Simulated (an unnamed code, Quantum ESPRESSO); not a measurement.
# H-CC-Cl chair, 1 layer in a field-effect set-up, part 3 of 8

How rigid are the bands of H-CC-Cl chair, 1 layer under field-effect doping?

Quantum ESPRESSO 7.5; plane-wave DFT, PBE, GBRV ultrasoft pseudopotentials; geometry by the unnamed code with PAW datasets.

So far. Step 3 (Self-consistent run: neutral sheet, no gate): The run needed 27 iterations to bring the estimated error under 1e-07 Ry.

## 6. Band structure: neutral sheet, no gate

A bands run reads the converged density and follows the path given under K_POINTS.

g0.bands.in

```
&control
  prefix = 'g0.bands'
  outdir = './out'
  pseudo_dir = './pseudo'
  calculation = 'bands'
  tefield = .true.
  dipfield = .true.
/
&system
  ibrav = 0
  nat = 4
  ntyp = 3
  ecutwfc = 40
  ecutrho = 200
  occupations = 'smearing'
  smearing = 'fd'
  degauss = 0.004
  edir = 3
  emaxpos = 0.216737
  eopreg = 0.01
  eamp = 0.0
  nbnd = 14
/
&electrons
  conv_thr = 1e-07
  mixing_beta = 0.4
  electron_maxstep = 120
  mixing_mode = 'local-TF'
/
ATOMIC_SPECIES
  Cl  35.4500  cl_pbe_v1.4.uspp.F.UPF
  C   12.0110  c_pbe_v1.2.uspp.F.UPF
  H   1.0080  h_pbe_v1.4.uspp.F.UPF
CELL_PARAMETERS angstrom
  2.75991045959236 0.00000000000000 0.00000000000000
  -1.37995522979618 2.39015257017737 0.00000000000000
  0.00000000000000 0.00000000000000 25.35666666670000
ATOMIC_POSITIONS crystal
  Cl  0.666666666667 0.333333333333 0.434681394314
  C   0.666666666667 0.333333333333 0.504222387655
  C   0.333333333333 0.666666666667 0.522752951209
  H   0.333333333333 0.666666666667 0.566343792722
K_POINTS crystal_b
4
  0.0000000000 0.0000000000 0.0000000000 14
  0.5000000000 0.0000000000 0.0000000000 14
  0.3333333333 0.3333333333 0.0000000000 14
  0.0000000000 0.0000000000 0.0000000000 1
```

Run with:

```
$ cp -r out/g0.save out/g0.bands.save
$ cp out/g0.xml out/g0.bands.xml
$ OMP_NUM_THREADS=1 mpirun -n 4 pw.x -nk 4 -in g0.bands.in > g0.bands.out
```

What it wrote:

```text
[banner, memory and clock lines left out]
Program PWSCF v.7.5 starts

          URL

     Presently no symmetry can be used with electric field

     Atomic positions and unit cell read from directory:
     ./out/g0.bands.save/

     G-vector sticks info

     bravais-lattice index     =            0
     lattice parameter (alat)  =       5.2155  a.u.
     unit-cell volume          =    1128.7802 (a.u.)^3
     number of atoms/cell      =            4
     number of atomic types    =            3
     number of electrons       =        16.00
     number of Kohn-Sham states=           14
     kinetic-energy cutoff     =      40.0000  Ry
     charge density cutoff     =     200.0000  Ry
     Exchange-correlation=  SLA  PW   PBX  PBC
                           (   1   4   3   4   0   0   0)

     celldm(1)=   5.215475  celldm(2)=   0.000000  celldm(3)=   0.000000
     celldm(4)=   0.000000  celldm(5)=   0.000000  celldm(6)=   0.000000

     crystal axes: (cart. coord. in units of alat)
               a(1) = (   1.000000   0.000000   0.000000 )
               a(2) = (  -0.500000   0.866025   0.000000 )
               a(3) = (   0.000000   0.000000   9.187496 )

     reciprocal axes: (cart. coord. in units 2 pi/alat)
               b(1) = (  1.000000  0.577350 -0.000000 )
               b(2) = (  0.000000  1.154701  0.000000 )
               b(3) = (  0.000000 -0.000000  0.108844 )

     PseudoPot. # 1 for Cl read from file:
     ./pseudo/cl_pbe_v1.4.uspp.F.UPF
     Pseudo is Ultrasoft + core correction, Zval =  7.0
     Generated by new atomic code, or converted to UPF format
     Using radial grid of  909 points,  6 beta functions with:
                l(1) =   0
                l(2) =   0
                l(3) =   1
                l(4) =   1
                l(5) =   2
                l(6) =   2
     Q(r) pseudized with  8 coefficients,  rinner =    1.300   1.300   1.300
                                                       1.300   1.300

     PseudoPot. # 2 for C  read from file:
     ./pseudo/c_pbe_v1.2.uspp.F.UPF
     Pseudo is Ultrasoft + core correction, Zval =  4.0
     Generated by new atomic code, or converted to UPF format
     Using radial grid of  721 points,  4 beta functions with:
                l(1) =   0
                l(2) =   0
                l(3) =   1
                l(4) =   1
     Q(r) pseudized with  8 coefficients,  rinner =    1.100   1.100   1.100

     PseudoPot. # 3 for H  read from file:
     ./pseudo/h_pbe_v1.4.uspp.F.UPF
     Pseudo is Ultrasoft, Zval =  1.0
     Generated by new atomic code, or converted to UPF format
     Using radial grid of  615 points,  2 beta functions with:
                l(1) =   0
                l(2) =   0
     Q(r) pseudized with  8 coefficients,  rinner =    0.700

     atomic species   valence    mass     pseudopotential
     Cl                7.00    35.45000     Cl( 1.00)
     C                 4.00    12.01100     C ( 1.00)
     H                 1.00     1.00800     H ( 1.00)

     No symmetry found

   Cartesian axes

     site n.     atom                  positions (alat units)
         1        Cl     tau(   1) = (   0.5000000   0.2886751   3.9936336  )
         2        C      tau(   2) = (   0.5000000   0.2886751   4.6325412  )
         3        C      tau(   3) = (  -0.0000000   0.5773503   4.8027907  )
         4        H      tau(   4) = (  -0.0000000   0.5773503   5.2032814  )

     number of k points=    43  Fermi-Dirac smearing, width (Ry)=  0.0040
                       cart. coord. in units 2pi/alat
        k(    1) = (   0.0000000   0.0000000   0.0000000), wk =   0.0465116
        k(    2) = (   0.0357143   0.0206197   0.0000000), wk =   0.0465116
        k(    3) = (   0.0714286   0.0412393   0.0000000), wk =   0.0465116
        k(    4) = (   0.1071429   0.0618590   0.0000000), wk =   0.0465116
        k(    5) = (   0.1428571   0.0824786   0.0000000), wk =   0.0465116
        k(    6) = (   0.1785714   0.1030983   0.0000000), wk =   0.0465116
        k(    7) = (   0.2142857   0.1237179   0.0000000), wk =   0.0465116
        k(    8) = (   0.2500000   0.1443376   0.0000000), wk =   0.0465116
        k(    9) = (   0.2857143   0.1649572   0.0000000), wk =   0.0465116
        k(   10) = (   0.3214286   0.1855769   0.0000000), wk =   0.0465116
        k(   11) = (   0.3571429   0.2061965   0.0000000), wk =   0.0465116
        k(   12) = (   0.3928571   0.2268162   0.0000000), wk =   0.0465116
        k(   13) = (   0.4285714   0.2474358   0.0000000), wk =   0.0465116
        k(   14) = (   0.4642857   0.2680555   0.0000000), wk =   0.0465116
        k(   15) = (   0.5000000   0.2886751   0.0000000), wk =   0.0465116
        k(   16) = (   0.4880952   0.3092948   0.0000000), wk =   0.0465116
        k(   17) = (   0.4761905   0.3299144   0.0000000), wk =   0.0465116
        k(   18) = (   0.4642857   0.3505341   0.0000000), wk =   0.0465116
        k(   19) = (   0.4523810   0.3711537   0.0000000), wk =   0.0465116
        k(   20) = (   0.4404762   0.3917734   0.0000000), wk =   0.0465116
        k(   21) = (   0.4285714   0.4123930   0.0000000), wk =   0.0465116
        k(   22) = (   0.4166667   0.4330127   0.0000000), wk =   0.0465116
        k(   23) = (   0.4047619   0.4536324   0.0000000), wk =   0.0465116
        k(   24) = (   0.3928571   0.4742520   0.0000000), wk =   0.0465116
        k(   25) = (   0.3809524   0.4948717   0.0000000), wk =   0.0465116
        k(   26) = (   0.3690476   0.5154913   0.0000000), wk =   0.0465116
        k(   27) = (   0.3571429   0.5361110   0.0000000), wk =   0.0465116
        k(   28) = (   0.3452381   0.5567306   0.0000000), wk =   0.0465116
        k(   29) = (   0.3333333   0.5773503   0.0000000), wk =   0.0465116
        k(   30) = (   0.3095238   0.5361110   0.0000000), wk =   0.0465116
        k(   31) = (   0.2857143   0.4948717   0.0000000), wk =   0.0465116
        k(   32) = (   0.2619048   0.4536324   0.0000000), wk =   0.0465116
        k(   33) = (   0.2380952   0.4123930   0.0000000), wk =   0.0465116
        k(   34) = (   0.2142857   0.3711537   0.0000000), wk =   0.0465116
        k(   35) = (   0.1904762   0.3299144   0.0000000), wk =   0.0465116
        k(   36) = (   0.1666667   0.2886751   0.0000000), wk =   0.0465116
        k(   37) = (   0.1428571   0.2474358   0.0000000), wk =   0.0465116
        k(   38) = (   0.1190476   0.2061965   0.0000000), wk =   0.0465116
        k(   39) = (   0.0952381   0.1649572   0.0000000), wk =   0.0465116
        k(   40) = (   0.0714286   0.1237179   0.0000000), wk =   0.0465116
        k(   41) = (   0.0476190   0.0824786   0.0000000), wk =   0.0465116
[...]
k = 0.0714 0.0412 0.0000 (  4805 PWs)   bands (ev):

   -20.0246 -16.7370 -10.5581  -5.6067  -4.3242  -3.9856  -0.0295   0.3468
     1.0749   1.8715   2.2100   2.7003   3.0531   3.8136

          k = 0.1071 0.0619 0.0000 (  4817 PWs)   bands (ev):

   -19.9087 -16.6289 -10.4700  -5.6099  -4.8711  -4.1862  -0.5246   0.2457
     1.2252   2.0383   2.3651   2.8093   3.1997   3.8747

          k = 0.1429 0.0825 0.0000 (  4839 PWs)   bands (ev):

   -19.7480 -16.4798 -10.3532  -5.7455  -5.3997  -4.4325  -1.1197   0.1103
     1.4336   2.2716   2.5623   2.9227   3.4020   3.8578

          k = 0.1786 0.1031 0.0000 (  4837 PWs)   bands (ev):

   -19.5446 -16.2921 -10.2170  -6.3565  -5.5196  -4.7028  -1.7662  -0.0504
     1.6977   2.5704   2.7332   3.0689   3.6426   3.8940

          k = 0.2143 0.1237 0.0000 (  4831 PWs)   bands (ev):

   -19.3012 -16.0694 -10.0803  -7.0709  -5.5660  -4.9789  -2.4228  -0.2255
     2.0120   2.7651   2.9407   3.3434   3.8251   4.1142

          k = 0.2500 0.1443 0.0000 (  4825 PWs)   bands (ev):

   -19.0220 -15.8165  -9.9850  -7.7365  -5.6456  -5.2464  -3.0523  -0.4039
     2.3511   2.7518   3.3700   3.6748   3.9799   4.5012

          k = 0.2857 0.1650 0.0000 (  4835 PWs)   bands (ev):

   -18.7131 -15.5402 -10.0248  -8.2403  -5.7821  -5.4943  -3.6205  -0.5761
     2.5451   2.9256   3.7992   3.9071   4.3371   4.9737

          k = 0.3214 0.1856 0.0000 (  4835 PWs)   bands (ev):

   -18.3836 -15.2499 -10.3100  -8.4660  -5.9792  -5.7146  -4.1024  -0.7338
     2.5629   3.3343   3.8583   4.4470   4.8645   5.5138

          k = 0.3571 0.2062 0.0000 (  4843 PWs)   bands (ev):

   -18.0473 -14.9584 -10.7848  -8.4718  -6.2074  -5.9014  -4.4943  -0.8706
     2.5899   3.6502   4.0031   5.0773   5.4752   6.1090

          k = 0.3929 0.2268 0.0000 (  4843 PWs)   bands (ev):

   -17.7251 -14.6827 -11.2988  -8.4137  -6.4039  -6.0505  -4.8127  -0.9817
     2.6519   3.6458   4.4711   5.7729   6.1412   6.6328

          k = 0.4286 0.2474 0.0000 (  4835 PWs)   bands (ev):

   -17.4475 -14.4458 -11.7507  -8.3818  -6.5104  -6.1589  -5.0705  -1.0635
     2.7382   3.5771   4.9877   6.4268   6.5861   6.9610

          k = 0.4643 0.2681 0.0000 (  4866 PWs)   bands (ev):

   -17.2544 -14.2782 -12.0671  -8.3878  -6.5279  -6.2248  -5.2550  -1.1135
     2.8196   3.5132   5.4099   6.3967   7.3462   7.5314

          k = 0.5000 0.2887 0.0000 (  4860 PWs)   bands (ev):

   -17.1844 -14.2158 -12.1830  -8.3968  -6.5196  -6.2468  -5.3256  -1.1303
     2.8547   3.4861   5.5710   6.4183   7.3600   8.2303

          k = 0.4881 0.3093 0.0000 (  4856 PWs)   bands (ev):

   -17.1797 -14.2104 -12.1782  -8.3941  -6.5174  -6.2831  -5.3245  -1.1730
     2.9101   3.4934   5.5775   6.4253   7.3625   8.2461

          k = 0.4762 0.3299 0.0000 (  4862 PWs)   bands (ev):

   -17.1657 -14.1941 -12.1640  -8.3868  -6.5201  -6.3780  -5.3215  -1.2972
     3.0707   3.5167   5.5964   6.4414   7.3681   8.2869

          k = 0.4643 0.3505 0.0000 (  4842 PWs)   bands (ev):

   -17.1427 -14.1674 -12.1409  -8.3767  -6.6108  -6.4371  -5.3169  -1.4922
     3.3131   3.5688   5.6256   6.4543   7.3753   8.3110

          k = 0.4524 0.3712 0.0000 (  4844 PWs)   bands (ev):

   -17.1112 -14.1305 -12.1098  -8.3684  -6.8120  -6.4207  -5.3109  -1.7433
     3.5129   3.7590   5.6606   6.4507   7.3902   8.3316

          k = 0.4405 0.3918 0.0000 (  4830 PWs)   bands (ev):

   -17.0722 -14.0842 -12.0719  -8.3699  -7.0443  -6.3868  -5.3026  -2.0345
     3.5931   4.1471   5.6930   6.4271   7.4257   8.3791

          k = 0.4286 0.4124 0.0000 (  4824 PWs)   bands (ev):

   -17.0266 -14.0295 -12.0290  -8.3959  -7.2700  -6.3468  -5.2905  -2.3509
     3.6586   4.6103   5.7079   6.3991   7.4913   8.4518

          k = 0.4167 0.4330 0.0000 (  4810 PWs)   bands (ev):

   -16.9758 -13.9675 -11.9837  -8.4682  -7.4529  -6.3051  -5.2724  -2.6788
     3.7265   5.1107   5.6882   6.3974   7.5885   8.5435

          k = 0.4048 0.4536 0.0000 (  4804 PWs)   bands (ev):

   -16.9217 -13.9001 -11.9390  -8.6015  -7.5660  -6.2662  -5.2448  -3.0065
     3.7975   5.5499   5.7029   6.4470   7.7143   8.6456

          k = 0.3929 0.4743 0.0000 (  4808 PWs)   bands (ev):

   -16.8666 -13.8295 -11.8991  -8.7821  -7.6122  -6.2338  -5.2045  -3.3234
     3.8696   5.5000   6.1558   6.5673   7.8645   8.7466

          k = 0.3810 0.4949 0.0000 (  4798 PWs)   bands (ev):

   -16.8130 -13.7589 -11.8682  -8.9757  -7.6156  -6.2109  -5.1487  -3.6202
     3.9393   5.3947   6.5001   6.8621   8.0345   8.8295

          k = 0.3690 0.5155 0.0000 (  4795 PWs)   bands (ev):

   -16.7643 -13.6924 -11.8501  -9.1509  -7.5993  -6.1978  -5.0775  -3.8873
     4.0020   5.2960   6.6724   7.3163   8.2168   8.8736

          k = 0.3571 0.5361 0.0000 (  4803 PWs)   bands (ev):

   -16.7242 -13.6356 -11.8458  -9.2860  -7.5784  -6.1923  -4.9966  -4.1125
     4.0522   5.2182   6.8038   7.7559   8.3927   8.8718

          k = 0.3452 0.5567 0.0000 (  4807 PWs)   bands (ev):

   -16.6969 -13.5958 -11.8513  -9.3689  -7.5624  -6.1909  -4.9234  -4.2744
     4.0846   5.1698   6.9034   8.1090   8.5162   8.8625

          k = 0.3333 0.5774 0.0000 (  4821 PWs)   bands (ev):

   -16.6868 -13.5808 -11.8562  -9.3961  -7.5566  -6.1907  -4.8921  -4.3358
     4.0957   5.1539   6.9448   8.2577   8.5598   8.8812

          k = 0.3095 0.5361 0.0000 (  4799 PWs)   bands (ev):

   -16.7348 -13.6498 -11.8094  -9.2999  -7.5784  -6.1950  -4.9550  -4.1468
     4.0544   5.2057   6.7365   7.9691   8.5170   8.6948

          k = 0.2857 0.4949 0.0000 (  4793 PWs)   bands (ev):

   -16.8914 -13.8480 -11.6320  -9.0518  -7.6337  -6.2131  -4.9473  -3.7736
     3.9425   5.3037   6.2438   7.5564   8.0831   8.2776

          k = 0.2619 0.4536 0.0000 (  4807 PWs)   bands (ev):

   -17.1553 -14.1304 -11.3274  -8.7044  -7.7170  -6.2040  -4.7989  -3.3291
     3.7769   5.2022   5.8793   7.1048   7.1933   7.4481

          k = 0.2381 0.4124 0.0000 (  4795 PWs)   bands (ev):

   -17.5005 -14.4578 -10.9317  -8.3209  -7.7985  -6.1059  -4.5502  -2.8432
     3.5820   4.6794   5.8484   6.1842   6.5561   6.9525

          k = 0.2143 0.3712 0.0000 (  4815 PWs)   bands (ev):

   -17.8907 -14.8080 -10.4974  -8.1491  -7.6089  -5.9218  -4.2272  -2.3344
     3.3867   4.0653   5.3398   5.6774   5.7719   6.3224

          k = 0.1905 0.3299 0.0000 (  4817 PWs)   bands (ev):

   -18.2931 -15.1639 -10.1200  -8.1280  -7.1199  -5.7082  -3.8256  -1.8210
     3.1934   3.4947   4.5857   4.9806   5.4565   5.6160

          k = 0.1667 0.2887 0.0000 (  4831 PWs)   bands (ev):

   -18.6825 -15.5103  -9.9347  -7.8908  -6.5774  -5.5161  -3.3323  -1.3231
     2.8376   3.1662   3.9194   4.3302   4.9766   5.1553

          k = 0.1429 0.2474 0.0000 (  4835 PWs)   bands (ev):

   -19.0418 -15.8334  -9.9655  -7.3767  -6.0673  -5.3438  -2.7491  -0.8616
     2.3675   3.0313   3.3426   3.7746   4.4229   4.8588

          k = 0.1190 0.2062 0.0000 (  4813 PWs)   bands (ev):

   -19.3593 -16.1220 -10.1051  -6.6953  -5.7115  -5.0964  -2.0983  -0.4558
     1.9459   2.8425   2.9122   3.3336   3.9554   4.5752

          k = 0.0952 0.1650 0.0000 (  4817 PWs)   bands (ev):

   -19.6269 -16.3679 -10.2695  -5.9679  -5.5534  -4.7217  -1.4155  -0.1209
     1.5933   2.4493   2.7027   3.0477   3.5780   4.3178

          k = 0.0714 0.1237 0.0000 (  4825 PWs)   bands (ev):

   -19.8395 -16.5647 -10.4188  -5.6201  -5.1220  -4.3476  -0.7472   0.1342
     1.3155   2.1384   2.4554   2.8739   3.2920   4.1123

          k = 0.0476 0.0825 0.0000 (  4817 PWs)   bands (ev):

   -19.9936 -16.7080 -10.5342  -5.6050  -4.4704  -4.0535  -0.1566   0.3065
     1.1152   1.9160   2.2524   2.7336   3.0929   3.9021

          k = 0.0238 0.0412 0.0000 (  4781 PWs)   bands (ev):

   -20.0868 -16.7951 -10.6065  -5.6124  -3.9876  -3.8693   0.2692   0.4005
     0.9941   1.7824   2.1236   2.6279   2.9736   3.6667

          k = 0.0000 0.0000 0.0000 (  4789 PWs)   bands (ev):

   -20.1180 -16.8244 -10.6310  -5.6164  -3.8068  -3.8068   0.4288   0.4288
     0.9533   1.7377   2.0791   2.5866   2.9331   3.5543

     XML data file, pseudopotentials, collected wavefunctions

[key lines of the parts left out:]
Dipole field          0.0016 Ry au,
```

Read from the output:

```
valence top, on the run's zero       : 0.4288 eV
conduction bottom, on the run's zero : 0.9533 eV
gap by band count                    : 0.5245 eV
```

Band numbers count within the set of bands kept for display. The electronic bands at the labelled points (eV, zero at the highest filled level of the SCF mesh; v1 is the highest filled band, c1 the lowest empty one):

```tsv
point	v4	v3	v2	v1	c1	c2	c3	c4
Γ	-4.24	-4.24	0.00	0.00	0.52	1.30	1.65	2.15
halfway	-6.08	-5.68	-3.49	-0.84	1.92	2.32	2.94	3.24
M	-6.95	-6.68	-5.76	-1.56	2.42	3.05	5.14	5.98
halfway	-7.89	-6.74	-5.71	-3.11	3.29	4.68	5.25	5.96
K	-7.99	-6.62	-5.33	-4.77	3.66	4.72	6.51	7.82
halfway	-7.01	-5.95	-3.77	-1.76	2.40	2.73	3.49	3.90
Γ	-4.24	-4.24	0.00	0.00	0.52	1.30	1.65	2.15
```

Along this path the valence top lies at Γ and the conduction bottom at Γ.

(Continued in part 4 of 8.)

[Logs are printed without paths, hosts, clocks, repeated set-up lines and the standing remarks that a program may print on its own settings, such as how far it seeks lower states.]

[Hosts, paths, dates, database ids (printed as entryN), source tags and the programs' standing remarks are cut or masked in the printed files.]

[Maps of the electrostatic potential energy from the unnamed code leave out the sawtooth potential of an applied field or a dipole correction, so their vacuum need not be flat; planar profiles and work functions include it.]
